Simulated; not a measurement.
All numbers below come from DFT PBE, scalar-relativistic, plane waves, PAW. All cells share a 420 eV cutoff and Γ-centred k meshes spaced at most about 0.3 Å⁻¹ (about 0.25 or finer for metals, 2π included). No spin polarisation.

Temperature and zero-point effects are left out.

Compare these two cells of Te₂O, each relaxed at this level.

A.

```
Te O
1.0
     3.90547    0.00000    0.00000
    -1.95274    3.38224    0.00000
     0.00000    0.00000    4.81682
Te O
2 1
Direct
  0.33333 0.66667 0.19574
  0.66667 0.33333 0.80426
  0.00000 0.00000 0.50000
```

B.

```
Te O
1.0
     1.88322    1.08728    6.26852
    -1.88322    1.08728    6.26852
     0.00000   -2.17456    6.26852
Te O
2 1
Cartesian
  0.0000 0.0000 4.5659
  0.0000 0.0000 8.8518
  0.0000 0.0000 17.9255
```

**Question.** Which would you expect to be lower, and how large is the difference?

**Answer.** B is lower, by 174 meV/atom. A has the anti-cadmium iodide type, space group P-3m1 (No. 164), 21.2 Å³/atom and no gap on its mesh; B has space group R3m (No. 160), 25.7 Å³/atom and a gap of 0.86 eV. Counting O atoms around Te (those within 1.25 times the shortest such distance or 1.15 times the sum of covalent radii, 1.27 where that leaves under three; a plus sign parts nearer from farther groups; the shortest distance is added where it exceeds 1.18 times the sum of covalent radii; a slash parts the counts of unlike sites), A has Te 3 from 2.7 Å and B has Te 3/3+3 from 3.5 Å. A and B both hold Te–Te nets. Both come from invented guesses. The lowest form computed isn't among them: it has space group P4/nmm (No. 129), 26.8 Å³/atom and lies 16 meV/atom below the best shown.

Weakly bound directions are ill-defined at this level, which has no dispersion term (R3m), and this can change margins and order among such cells. These runs have no spin–orbit coupling, which can matter for Te. Kohn–Sham gaps at this level usually fall short of measured ones. The missing spin–orbit coupling can work the other way here. Cells relaxed within their symmetry can be saddle points. Some structure types and database cells were kept out of the candidates from the start, so a known form may be missing.
